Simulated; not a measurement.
## Convergence notes, G0W0 on TlI (CsCl type)

TlI (CsCl type), relaxed with r2SCAN; one-shot G0W0 without spin-orbit coupling. Calculated for a static, non-magnetic cell.

```yaml
crystal:
  lattice:
    - [4.24414, 0.00000, 0.00000]
    - [0.00000, 4.24414, 0.00000]
    - [0.00000, 0.00000, 4.24414]
  atoms:
    - { symbol: Tl, position: [0.00000, 0.00000, 0.00000] }
    - { symbol: I, position: [0.50000, 0.50000, 0.50000] }
```

Gaps are read over the mesh points alone. G0W0 here is at a finite number of bands, screening cutoff and k mesh, not at the basis limit.

| start | potentials | frequency model | mesh | empty bands | screening cutoff (eV) | Kohn-Sham gap (eV) | G0W0 gap (eV) | rough cost |
| --- | --- | --- | --- | --- | --- | --- | --- | --- |
| r2SCAN | PAW | contour deformation | 4×4×4 | 287 | 140 | 2.16 | 2.97 | 2.2 core-minutes |
| r2SCAN | PAW | contour deformation | 4×4×4 | 528 | 210 | 2.16 | 3.05 | 11 core-minutes |
| HSE06 | PAW | contour deformation | 4×4×4 | 287 | 140 | 2.41 | 3.05 | 5 core-minutes |
| LDA | PAW | contour deformation | 4×4×4 | 287 | 140 | 1.69 | 2.66 | 110 core-seconds |
| PBE | PAW | contour deformation | 4×4×4 | 287 | 140 | 1.82 | 2.72 | 110 core-seconds |
| r2SCAN | PAW | Godby-Needs pole | 4×4×4 | 287 | 140 | 2.16 | 2.92 | 3 core-minutes |
| r2SCAN | PAW | contour deformation | 4×4×4 | 124 | 80 | 2.16 | 2.79 | 30 core-seconds |
| r2SCAN | norm-conserving | contour deformation | 4×4×4 | 287 | 140 | 2.16 | 2.93 | 6 core-minutes |

G0W0 moves the gap on the mesh from 2.16 eV (r2SCAN) to 3.05 eV (X to R). Renormalisation factors Z lie between 0.72 and 0.81.

Raising bands and cutoff together moves the gap by +0.18 eV (80 to 140 eV), then +0.08 eV (140 to 210 eV); the last step is still large, so the basis limit isn't reached. Starting from HSE06 (2.41 eV against r2SCAN's 2.16 eV) gives 3.05 eV, +0.08 eV from G0W0@r2SCAN at the same screening cutoff. Starting from LDA (1.69 eV against r2SCAN's 2.16 eV) gives 2.66 eV, -0.31 eV from G0W0@r2SCAN at the same screening cutoff. Starting from PBE (1.82 eV against r2SCAN's 2.16 eV) gives 2.72 eV, -0.25 eV from G0W0@r2SCAN at the same screening cutoff. The Godby-Needs plasmon pole differs from contour deformation by -0.05 eV. Norm-conserving potentials (wave cutoff 1230 eV against 500 eV) shift the quasiparticle gap by -0.04 eV and the r2SCAN gap by 0.00 eV. r2SCAN runs take a wave cutoff of 500 eV.

With a shallow d shell on the cation, G0W0 converges slowly in bands and cutoff, so these values are in doubt.

Hardware for the timed runs behind this: 2 threads of Arm Neoverse V2. The hosts were shared with other jobs. The program was a development build.
